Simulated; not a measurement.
The cell below belongs to a search over invented structures; it isn't taken from experiment.

Input and command of a plane-wave DFT calculation:

```yaml
crystal:
  lattice:
    - [4.1632967039, 0.0, 0.0]
    - [0.0, 4.1632967039, 0.0]
    - [0.0, 0.0, 9.909445835]
  atoms:
    - { symbol: Ge, position: [0.0, 0.5, 0.5] }
    - { symbol: Ge, position: [0.5, 0.0, 0.5] }
    - { symbol: Te, position: [0.0, 0.0, 0.0] }
    - { symbol: O, position: [0.7500189061, 0.7500189061, 0.3982795917] }
    - { symbol: O, position: [0.2499810939, 0.7500189061, 0.6017204083] }
    - { symbol: O, position: [0.2499810939, 0.2499810939, 0.3982795917] }
    - { symbol: O, position: [0.7500189061, 0.2499810939, 0.6017204083] }
basis:
  ecutwfc: 420
kpoints:
  mp_grid: { grid: [8, 8, 4] }
  band_path:
    path:
      - [[0.0, 0.0, 0.0], [0.0, 0.5, 0.0], [0.5, 0.5, 0.0], [0.0, 0.0, 0.0], [0.0, 0.0, 0.5], [0.0, 0.5, 0.5], [0.5, 0.5, 0.5], [0.0, 0.0, 0.5]]
      - [[0.0, 0.5, 0.0], [0.0, 0.5, 0.5]]
      - [[0.5, 0.5, 0.0], [0.5, 0.5, 0.5]]
    npoints: 14
hamiltonian:
  xc: pbesol
scf:
  occupations: { method: gaussian, width: 0.1 }
  n_extra_bands: 17
output:
  forces: true
  stress: true
  eigenvalues: true
  populations: true
  dos: { projected: true, de: 0.02, nscf_kmesh: { grid: [10, 10, 5] } }
  bader: true
  write_density: true
  write_potential: true
  elf: true
  volumetric_format: npy
```

```bash
dft run input.yaml --threads 1 --pin off --max-ram 2560MiB --backend cpu --events-out ev --progress --plain --runs-dir out
```

Processor: Arm Neoverse V1, 1 thread, on a host shared with other jobs.

Question: How long does it run, and how much memory does it take?

Answer: About 4.2 min, peak memory 0.86 GiB. It solves 51 bands at 45 k points (after reduction by symmetry) with about 3345 plane waves, in 8 SCF iterations.
